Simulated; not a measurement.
# Al5InN6: further runs on a relaxed guess

Aim: for this structure of Al5InN6, see whether it has a gap, which orbitals make up the states near it and how charge is shared.

Program: an electronic-structure code. Level of theory: DFT PBE, scalar-relativistic, plane waves, PAW. These are calculated values, not measurements.

## Step 1: Starting point

Symmetry: P-4m2, No. 115, tetragonal system. The conventional cell has a = 3.185 Å, b = 3.185 Å, c = 13.546 Å, α = 90.00°, β = 90.00°, γ = 90.00°. Around Al (site symmetry 2mm) lie 4 N at 1.92 Å. Al (site symmetry -4m2) has 4 N at 1.92 Å as nearest neighbours. Al (site symmetry 2mm) is surrounded by 4 N at 1.91 to 1.92 Å. In (site symmetry -4m2) has 4 N at 2.14 Å as nearest neighbours. Around N (site symmetry 2mm) lie 4 Al at 1.92 Å. N (site symmetry 2mm) is surrounded by 2 Al at 1.91 Å and 2 In at 2.14 Å.

As a file:

```cif
data_structure
_symmetry_space_group_name_H-M 'P 1'
_symmetry_Int_Tables_number 1
_cell_length_a 3.1848
_cell_length_b 3.1848
_cell_length_c 13.5460
_cell_angle_alpha 90.000
_cell_angle_beta 90.000
_cell_angle_gamma 90.000
_cell_volume 137.39
loop_
_atom_site_label
_atom_site_type_symbol
_atom_site_fract_x
_atom_site_fract_y
_atom_site_fract_z
_atom_site_occupancy
Al1 Al 0.00000 0.00000 0.84165 1
Al2 Al 0.50000 0.50000 0.00000 1
Al3 Al 0.00000 0.00000 0.15835 1
Al4 Al 0.50000 0.50000 0.31691 1
Al5 Al 0.50000 0.50000 0.68309 1
In1 In 0.00000 0.00000 0.50000 1
N1 N 0.50000 0.00000 0.07917 1
N2 N 0.00000 0.50000 0.23755 1
N3 N 0.50000 0.00000 0.39420 1
N4 N 0.00000 0.50000 0.60580 1
N5 N 0.50000 0.00000 0.76245 1
N6 N 0.00000 0.50000 0.92083 1
```

It is the end of an earlier relaxation with the same method, from a generated guess; it is a trial structure. At a tolerance of 0.02 Å it has space group P-4m2 (No. 115); it has 11.45 Å³/atom, an uncorrected energy of -1.06 eV/atom over the elements.

## Step 2: Electronic structure at the relaxed geometry

The input, input.yaml:

```yaml
crystal:
  lattice:
    - [3.1847761792, 0.0, 0.0]
    - [0.0, 3.1847761792, 0.0]
    - [0.0, 0.0, 13.5459631383]
  atoms:
    - { symbol: Al, position: [0.0, 0.0, 0.8416530675] }
    - { symbol: Al, position: [0.5, 0.5, 0.0] }
    - { symbol: Al, position: [0.0, 0.0, 0.1583469325] }
    - { symbol: Al, position: [0.5, 0.5, 0.3169137657] }
    - { symbol: Al, position: [0.5, 0.5, 0.6830862343] }
    - { symbol: In, position: [0.0, 0.0, 0.5] }
    - { symbol: "N", position: [0.5, 0.0, 0.0791716595] }
    - { symbol: "N", position: [0.0, 0.5, 0.237552527] }
    - { symbol: "N", position: [0.5, 0.0, 0.3941999577] }
    - { symbol: "N", position: [0.0, 0.5, 0.6058000423] }
    - { symbol: "N", position: [0.5, 0.0, 0.762447473] }
    - { symbol: "N", position: [0.0, 0.5, 0.9208283405] }
basis:
  ecutwfc: 420
kpoints:
  mp_grid: { grid: [8, 8, 2] }
  band_path:
    path:
      - [[0.0, 0.0, 0.0], [0.0, 0.5, 0.0], [0.5, 0.5, 0.0], [0.0, 0.0, 0.0], [0.0, 0.0, 0.5], [0.0, 0.5, 0.5], [0.5, 0.5, 0.5], [0.0, 0.0, 0.5]]
      - [[0.0, 0.5, 0.0], [0.0, 0.5, 0.5]]
      - [[0.5, 0.5, 0.0], [0.5, 0.5, 0.5]]
    npoints: 10
hamiltonian:
  xc: pbe
scf:
  occupations: { method: gaussian, width: 0.02 }
  n_extra_bands: 30
output:
  forces: true
  stress: true
  eigenvalues: true
  populations: true
  dos: { projected: true, de: 0.02, nscf_kmesh: { grid: [12, 12, 3] } }
  bader: false
  write_density: true
  write_potential: true
  elf: true
  volumetric_format: npy
```

Launch:

```
> dft run input.yaml --threads 1 --pin off --max-ram 2560MiB --backend cpu --events-out ev --progress --plain --runs-dir out
```

Log:

```text
Warning: RAYON_NUM_THREADS=1 ignored (pool sized by the plan → 1); use --threads N
scf.n_extra_bands = 30 over 29 filled bands (N_el = 58.0): the run solves 59 bands
Engine: dft, aarch64-unknown-linux-gnu
Pseudopotentials: kind: paw
Pseudopotential: Al, paw, valence charge 3, recommended cutoff 420 eV (normal), Al.paw
Pseudopotential: In, paw, valence charge 13, recommended cutoff 420 eV (normal), In.paw
Pseudopotential: N, paw, valence charge 5, recommended cutoff 420 eV (normal), N.paw
Functional definition: PBE
  parameter kappa = 0.804
  parameter beta = 0.06672455060314922
  exchange = pbe_x(kappa = kappa, mu = beta*pi^2/3)
  correlation = pbe_c(beta = beta)
Crystal: 12 atoms, lattice volume = 137.394 Å³
Basis set: ecut = 420 eV, 2693 PW (Γ), exchange–correlation on 48×48×192 points (8 copies of the dense FFT grid, shifted against one another)
Bands: 59, of which v1, the nominal top of the filled ones, is band 29 counted from 1 (28 counted from 0)
Symmetry: 8 space group operations
Space group: P-4m2 (ITA 115), of the structure as read, at distance tolerance 5.2e-5 Å
k-points: 30 of 128
Non-local potential: Al, projectors of the file, l = 0: 2, l = 1: 2, l = 2: 1
Non-local potential: In, projectors of the file, l = 0: 2, l = 1: 2, l = 2: 2, l = 3: 2
Non-local potential: N, projectors of the file, l = 0: 2, l = 1: 2, l = 2: 1
PAW form: soft (Blöchl's): semilocal exchange-correlation on the pseudo side does not see the compensation charge
PAW one-centre angular grid: Al, 110 points (default); XC on 64 Gauss nodes
PAW one-centre angular grid: In, 590 points (default); XC on 64 Gauss nodes
PAW one-centre angular grid: N, 110 points (default); XC on 64 Gauss nodes
Initial density: superposition of atomic densities (neutral atoms: chi_scale 0, normalization atom), corrected by the library's trained network
Initial wavefunctions: pseudopotential atomic-orbital guess
Functional: x = pbe(κ = 0.804, μ = 0.2195149727645171), c = pbe(β = 0.06672455060314922)
SCF iter   1: F=—  HF=-10602.208229 eV  |F-HF|=—  |Δ(HF+E_count)|=         —  Δρ=1.16e-3  dr2=1.55e-3  ethr=1.77e-3  ⟨swp⟩=5.6  Hψ=8236  notcnv=0  defer=317
preconditioner: auto → Resta (q_TF=auto, 2.363 Å⁻¹)  ε∞=3.0  [insulator: Δε(μ)=2.173 eV  Ē_g=17.078 eV  σ=0.020 eV  W_gap=1.00  n_scr=30 (ndim 8)  ℏωp=24.1 eV  f_vac=0.000  D(μ)=0.00/eV (n_scr^D=0)  ε∞_Penn≈3.0]
SCF iter   2: F=—  HF=-10602.208747 eV  |F-HF|=—  |Δ(HF+E_count)|=   5.18e-4  Δρ=6.35e-4  dr2=7.67e-4  ethr=2.68e-6  ⟨swp⟩=2.0  Hψ=2902  notcnv=0  defer=673
SCF iter   3: F=—  HF=-10602.208930 eV  |F-HF|=—  |Δ(HF+E_count)|=   1.82e-4  Δρ=1.69e-4  dr2=6.78e-5  ethr=1.32e-6  ⟨swp⟩=2.0  Hψ=1534  notcnv=0  defer=673
SCF iter   4: F=—  HF=-10602.208987 eV  |F-HF|=—  |Δ(HF+E_count)|=   5.67e-5  Δρ=5.32e-5  dr2=1.40e-5  ethr=1.17e-7  ⟨swp⟩=2.5  Hψ=1725  notcnv=0  defer=673
SCF iter   5: F=—  HF=-10602.208984 eV  |F-HF|=—  |Δ(HF+E_count)|=   2.63e-6  Δρ=1.92e-5  dr2=1.57e-6  ethr=2.41e-8  ⟨swp⟩=2.3  Hψ=1369  notcnv=0  defer=673
SCF iter   6: F=—  HF=-10602.208984 eV  |F-HF|=—  |Δ(HF+E_count)|=   3.45e-7  Δρ=5.61e-6  dr2=1.60e-7  ethr=2.71e-9  ⟨swp⟩=2.4  Hψ=1536  notcnv=0  defer=673
SCF iter   7: F=-10602.208984 eV  HF=-10602.208984 eV  |F-HF|=4.62e-9  |Δ(HF+E_count)|=   3.19e-8  Δρ=1.63e-6  dr2=7.15e-9  ethr=1.72e-10  ⟨swp⟩=16.1  Hψ=13256  notcnv=0
SCF 1 converged in 7 iterations: F = -10602.208984 eV  dr2 = 7.15e-9
NSCF: frozen V_eff on 93 k-points
NSCF: frozen V_eff on 56 k-points
SCF converged after 7 iterations
Free energy (F): -10602.208984 eV
Harris-Foulkes:  -10602.208984 eV  (|F-HF|=4.62e-9)
Internal energy: -10602.208984 eV  (E = F + TS)
E sigma→0 (E₀):  -10602.208984 eV
Fermi energy:    8.782163 eV
--- Per-component energies (eV) ---
  E_band       = 58.660547
  E_kinetic    = 1163.983087
  E_local      = -3202.293339  (includes V_loc(G=0)·N_el)
  E_nonlocal   = 690.925548
  E_hartree    = 1279.956232
  E_xc         = -781.698338
  E_vxc        = -712.025986  (∫ρ·V_xc dr)
  E_paw        = -7259.644030  (= ΣΔE_a)
  E_vpaw       = -441.844405  (= ΣTr[D̂ρ^β])
  E_aug_tail   = 0.000606  (compensation charges beyond the density's cutoff)
  E_ewald      = -2493.438751
  E_smearing   = -0.000000  (= −TS)
  E_closure    = 0.000000  (closes the sum)
  Σ components = -10602.208984   (vs F -10602.208984, Δ=0.00e0)
--- Forces (eV/Å), atoms counted from 1 ---
  atom   1  Al     0.00000000     0.00000000     0.00012318
  atom   2  Al    -0.00000000     0.00000000     0.00000000
  atom   3  Al     0.00000000     0.00000000    -0.00012318
  atom   4  Al    -0.00000000     0.00000000     0.00241756
  atom   5  Al     0.00000000     0.00000000    -0.00241756
  atom   6  In    -0.00000000     0.00000000     0.00000000
  atom   7  N      0.00000000     0.00000000    -0.00011052
  atom   8  N      0.00000000     0.00000000    -0.00039297
  atom   9  N      0.00000000     0.00000000    -0.00043525
  atom  10  N      0.00000000     0.00000000     0.00043525
  atom  11  N     -0.00000000     0.00000000     0.00039297
  atom  12  N      0.00000000     0.00000000     0.00011052
  max |Σ_I F_I| component: 1.11e-27 eV/Å
--- Stress (GPa, compression-positive) ---
       -0.008869       0.000000       0.000000
        0.000000      -0.008869       0.000000
        0.000000       0.000000      -0.016706
  P = ⅓ Tr σ = -0.0115 GPa (-0.115 kbar)
--- Band table (eV; the first three rows and the last of 30) ---
  k-point 0: bands = ["-7.4060", "-7.1592", "-6.8464", "-6.4936", "-5.6062", "-5.3627", "-5.3322", "-5.3322", "-5.3009", "-5.1707", "-4.5116", "2.2474", "3.2941", "3.7538", "5.3758", "5.3758", "5.3896", "5.5720", "5.7180", "5.7180", "5.9715", "5.9715", "6.6635", "6.6635", "6.9492", "6.9492", "7.1801", "7.6781", "7.6781", "9.8731", "10.8287", "11.9421", "12.1076", "12.2533", "12.8507", "15.2400", "15.7248", "15.9517", "17.0208", "17.7632", "18.3977", "18.5848", "18.5848", "19.2041", "19.7167", "19.7167", "19.8277", "20.1187", "20.1429", "20.1429", "20.2610", "20.9797", "21.0514", "21.0514", "21.4648", "21.4648", "22.0940", "22.0940", "24.0065"]
  k-point 1: bands = ["-7.3645", "-7.2275", "-6.8842", "-6.2722", "-5.9440", "-5.3627", "-5.3322", "-5.3322", "-5.1707", "-5.0386", "-4.5939", "2.2880", "3.0809", "4.2314", "4.6240", "5.4103", "5.4103", "5.6007", "5.6007", "6.1660", "6.1660", "6.4560", "6.4560", "6.5003", "6.6313", "7.0645", "7.0645", "7.6588", "7.6588", "10.1519", "10.8910", "11.3487", "11.8451", "12.9090", "12.9304", "15.3361", "15.3467", "16.1145", "16.8316", "17.9146", "18.5895", "18.5895", "18.6200", "18.9542", "19.2872", "19.6509", "19.6509", "19.9912", "20.3209", "20.3209", "20.7905", "20.7932", "20.7932", "21.7014", "21.7014", "21.9981", "21.9981", "22.2661", "22.7452"]
  k-point 2: bands = ["-7.2769", "-7.0839", "-6.7596", "-6.4233", "-5.6447", "-5.3936", "-5.3272", "-5.2735", "-5.1959", "-5.1642", "-4.4001", "2.3257", "3.1947", "3.5433", "4.6958", "4.7691", "5.1020", "5.4782", "5.5153", "5.8025", "5.8042", "6.0533", "6.5348", "6.6914", "6.7563", "6.9659", "7.0514", "7.3481", "7.6835", "10.4373", "11.3495", "12.3652", "12.5894", "12.6180", "13.1181", "15.5912", "15.9575", "16.3808", "16.9436", "17.3358", "17.9067", "18.7173", "18.7913", "19.1454", "19.2239", "19.3433", "19.5184", "19.6040", "19.8398", "20.4147", "20.5474", "20.9530", "21.2193", "21.3836", "21.5735", "21.6364", "21.6842", "21.8494", "22.6717"]
  k-point 29: bands = ["-6.6113", "-6.6113", "-5.6157", "-5.1388", "-5.0759", "-4.9750", "-4.9750", "-4.9399", "-4.9399", "-3.5314", "-3.5314", "2.4786", "2.5281", "2.8051", "2.8669", "3.2991", "3.7843", "4.0312", "4.2701", "4.6779", "4.6779", "5.0114", "5.2587", "5.2587", "5.3730", "5.4198", "5.4198", "5.4459", "5.4609", "11.1544", "11.1544", "11.3229", "11.3229", "13.4027", "13.4027", "13.9925", "15.7036", "16.3203", "16.3774", "17.3480", "17.3480", "17.8704", "18.0426", "18.6170", "18.8011", "19.8253", "19.9267", "20.1318", "20.2163", "21.0397", "21.0397", "21.4857", "21.9151", "22.1446", "22.2880", "22.3104", "22.3104", "23.4217", "23.7567"]
--- Löwdin populations: 12 sites ---
  site symbol       q [e]
     0     Al      1.9449
     1     Al      1.9435
     2     Al      1.9449
     3     Al      1.9426
     4     Al      1.9426
     5     In     12.1163
     6      N      5.9968
     7      N      5.9977
     8      N      5.9175
     9      N      5.9175
    10      N      5.9977
    11      N      5.9968
  spilling = 0.005883 (of n_electrons = 58.000000)
```

Run time: 2.2 min. Hardware: 1 thread of Arm Neoverse V2, shared host; peak memory 0.65 GiB.

By site:

```tsv
atom	Löwdin electrons
Al1	1.94
Al2	1.94
Al3	1.94
Al4	1.94
Al5	1.94
In6	12.12
N7	6.00
N8	6.00
N9	5.92
N10	5.92
N11	6.00
N12	6.00
```

The Löwdin counts miss 0.34 of the 58 electrons, which the atomic orbitals do not span, so they are no charges.

From bands.tsv, the levels nearest the gap at the path's corners, in eV from the valence-band top:

```tsv
point	band 26	band 27	band 28	band 29	band 30	band 31	band 32	band 33
Γ	-0.74	-0.51	-0.01	-0.01	2.18	3.14	4.25	4.42
X	-1.11	-1.08	-1.08	-0.01	4.57	4.84	6.77	6.84
M	-2.18	-2.07	-2.07	-1.97	2.95	2.95	4.76	4.76
Γ	-0.74	-0.51	-0.01	-0.01	2.18	3.14	4.25	4.42
Z	-0.63	-0.63	-0.03	-0.03	2.46	3.20	3.66	4.15
R	-1.08	-0.84	-0.77	-0.01	4.54	4.82	6.82	6.96
A	-2.27	-2.27	-2.25	-2.23	3.46	3.46	3.63	3.63
Z	-0.63	-0.63	-0.03	-0.03	2.46	3.20	3.66	4.15
X	-1.11	-1.08	-1.08	-0.01	4.57	4.84	6.77	6.84
R	-1.08	-0.84	-0.77	-0.01	4.54	4.82	6.82	6.96
M	-2.18	-2.07	-2.07	-1.97	2.95	2.95	4.76	4.76
A	-2.27	-2.27	-2.25	-2.23	3.46	3.46	3.63	3.63
```

Highest filled and lowest empty level along the path:

```
distance (1/Å)  highest filled (eV)  lowest empty (eV)
          0.00                -0.01               2.18
          0.39                 0.00               3.22
          0.79                 0.00               4.21
          1.18                -0.29               4.66
          1.58                -1.43               3.98
          1.97                -1.97               2.95
          2.53                -0.98               4.01
          3.09                -0.22               2.88
          3.41                -0.02               2.21
          3.51                -0.03               2.35
          3.60                -0.03               2.46
          3.99                -0.01               3.21
          4.39                 0.00               4.22
          4.78                -0.29               4.66
          5.18                -1.44               4.11
          5.57                -2.23               3.46
          6.13                -0.90               4.11
          6.69                -0.09               2.94
          6.99                -0.01               4.57
          7.08                -0.01               4.55
          7.18                -0.01               4.54
          7.25                -1.98               2.97
          7.34                -2.09               3.17
          7.43                -2.23               3.46
```

States per cell in windows of 1 eV, from dos.tsv and pdos.tsv (zero at the valence-band top):

```csv
from,to,total,Al 3s,Al 3p,In 5p,N 2s,N 2p
-6,-5,3.68,0.46,0.58,0.12,0.11,2.13
-5,-4,6.18,0.86,0.72,0.14,0.31,3.91
-4,-3,4.01,0.25,0.60,0.11,0.19,2.76
-3,-2,6.84,0.26,0.97,0.19,0.12,5.15
-2,-1,10.33,0.14,1.07,0.24,0.07,8.63
-1,0,4.84,0.02,0.19,0.13,0.02,4.36
0,1,0.11,0.00,0.00,0.00,0.00,0.10
1,2,0.00,0.00,0.00,0.00,0.00,0.00
2,3,0.15,0.01,0.01,0.01,0.04,0.05
3,4,1.25,0.02,0.34,0.18,0.23,0.27
4,5,2.67,0.07,0.79,0.42,0.39,0.55
5,6,4.06,0.15,1.55,0.43,0.52,0.84
6,7,3.97,0.23,1.52,0.20,0.48,0.82
7,8,2.66,0.24,0.75,0.22,0.22,0.42
```

A further 22 or so states lie below the table's range.

Density in a lattice plane of the grid's cell (edges 3.18 and 13.55 Å, at 0.000 of the third edge), which holds Al and In and N.

Values in e/Å³, 12 rows by 6 columns:
```
 0.16  0.13  0.07  0.05  0.07  0.13
 0.06  0.15  0.41  0.50  0.41  0.15
 0.13  0.34  1.89  3.62  1.89  0.34
 0.05  0.06  0.12  0.18  0.12  0.06
 0.32  0.21  0.09  0.05  0.09  0.21
13.17  4.56  0.42  0.17  0.42  4.56
 0.32  0.42  1.62  3.08  1.62  0.42
 0.05  0.11  0.40  0.77  0.40  0.11
 0.13  0.10  0.07  0.05  0.07  0.10
 0.06  0.11  0.23  0.25  0.23  0.11
 0.16  0.41  2.08  3.57  2.08  0.41
 0.05  0.08  0.21  0.33  0.21  0.08
```
Columns run along the first of these edges and rows up along the second, over one cell in 6 and 12 even steps from the bottom left corner. Atoms in the plane (fractional): Al at (0.00, 0.84), Al at (0.00, 0.16), In at (0.00, 0.50), N at (0.50, 0.08), N at (0.50, 0.39), N at (0.50, 0.76).

ELF in the same plane.

Ten even steps from '0' (0.00) to '9' (0.87):
```
100100
111011
005650
079897
178187
027972
001210
110001
122022
012221
125852
158085
038983
002420
110001
001110
018881
189498
158685
005750
```
Columns run along the first of these edges and rows up along the second, over one cell in 6 and 20 even steps from the bottom left corner. Atoms in the plane (fractional): Al at (0.00, 0.84), Al at (0.00, 0.16), In at (0.00, 0.50), N at (0.50, 0.08), N at (0.50, 0.39), N at (0.50, 0.76).

Both are smooth fields of the valence electrons: close to the nuclei they are not physical.

The highest ELF values outside the cores: 0.89 on the N–Al line, 0.7 Å from N; 0.82 in the shell around N, 0.6 Å from N.

## Step 3: A run with other settings

input.yaml: that of step 2 with these lines changed.

```diff
@@ -21,9 +21,3 @@
 kpoints:
-  mp_grid: { grid: [8, 8, 2] }
-  band_path:
-    path:
-      - [[0.0, 0.0, 0.0], [0.0, 0.5, 0.0], [0.5, 0.5, 0.0], [0.0, 0.0, 0.0], [0.0, 0.0, 0.5], [0.0, 0.5, 0.5], [0.5, 0.5, 0.5], [0.0, 0.0, 0.5]]
-      - [[0.0, 0.5, 0.0], [0.0, 0.5, 0.5]]
-      - [[0.5, 0.5, 0.0], [0.5, 0.5, 0.5]]
-    npoints: 10
+  mp_grid: { grid: [8, 8, 2], shift: [0.5, 0.5, 0.5] }
 hamiltonian:
@@ -32,13 +26,6 @@
   occupations: { method: gaussian, width: 0.02 }
-  n_extra_bands: 30
 output:
   forces: true
+  eigenvalues: true
   stress: true
-  eigenvalues: true
-  populations: true
-  dos: { projected: true, de: 0.02, nscf_kmesh: { grid: [12, 12, 3] } }
-  bader: false
-  write_density: true
-  write_potential: true
-  elf: true
-  volumetric_format: npy
+total_charge: -1
```

Launch:

```
> dft run input.yaml --threads 1 --pin off --max-ram 2560MiB --backend cpu --events-out ev --progress --plain --runs-dir out
```

Log, cut to the lines that bear on the results:

```text
Warning: RAYON_NUM_THREADS=1 ignored (pool sized by the plan → 1); use --threads N
[...]
[... 5 set-up lines as earlier in the session ...]
[...]
Crystal: 12 atoms, lattice volume = 137.394 Å³
Basis set: ecut = 420 eV, 2693 PW (Γ), exchange–correlation on 48×48×192 points (8 copies of the dense FFT grid, shifted against one another)
Bands: 42, of which v1, the nominal top of the filled ones, is band 30 counted from 1 (29 counted from 0)
[... 2 set-up lines as earlier in the session ...]
k-points: 10 of 128 (time reversal used)
[...]
SCF converged after 8 iterations
Free energy (F): -10591.158291 eV
[...]
E sigma→0 (E₀):  -10591.158290 eV
Entropy (-TS):   -0.000002 eV (-0.000 meV/atom)
Fermi energy:    11.543083 eV
[...]
--- Forces (eV/Å), atoms counted from 1 ---
  atom   1  Al     0.00000000     0.00000000    -0.27652882
  atom   2  Al     0.00000000     0.00000000     0.00000000
  atom   3  Al     0.00000000     0.00000000     0.27652882
  atom   4  Al     0.00000000     0.00000000     0.29636721
  atom   5  Al     0.00000000     0.00000000    -0.29636721
  atom   6  In     0.00000000     0.00000000     0.00000000
  atom   7  N      0.00000000     0.00000000    -0.13091989
  atom   8  N     -0.00000000     0.00000000    -0.32925756
[...]
--- Stress (GPa, compression-positive) ---
       -3.844756       0.000000      -0.000000
        0.000000      -3.844756       0.000000
       -0.000000       0.000000      -1.781157
  P = ⅓ Tr σ = -3.1569 GPa (-31.569 kbar)
--- Band table (eV; the first three rows and the last of 10) ---
[...]
```

Wall time 7.2 s (1 thread of Arm Neoverse V2, shared host); peak memory 0.35 GiB.

## Step 4: Can this result be trusted?

This run ends as converged. Convergence says nothing about whether the input makes sense.

Look at the input: total_charge is -1. The net charge is not the one intended, so the run treats another number of electrons.

The way back: delete total_charge (the default then holds).

```tsv
run	ending	energy change	pressure (GPa)	gap (eV)	force (eV/Å)	cycles	time
step 2	converged	-	0.0	2.18	0.00	7	2.2 min
altered	converged	not comparable	-3.2	0.00	0.89	8	7.2 s
```

Total energies don't compare across a change of charge; the pressure goes from 0.0 to -3.2 GPa, the Fermi level moves into a band, so no gap parts filled from empty levels (it was 2.18 eV) and the largest force goes from 0.00 to 0.89 eV/Å. The k-point mesh changed too.

## Step 5: Results

| quantity | value |
| --- | --- |
| gap | 2.18 eV, indirect on the path |

What this shows: The gap is 2.18 eV, with the valence top between Γ and X and the conduction bottom at Γ on the path. Of the projected weight, the top eV of the valence band is N 2p (92 %), and the lowest eV of the conduction band N 2p (32 %) and N 2s (27 %).
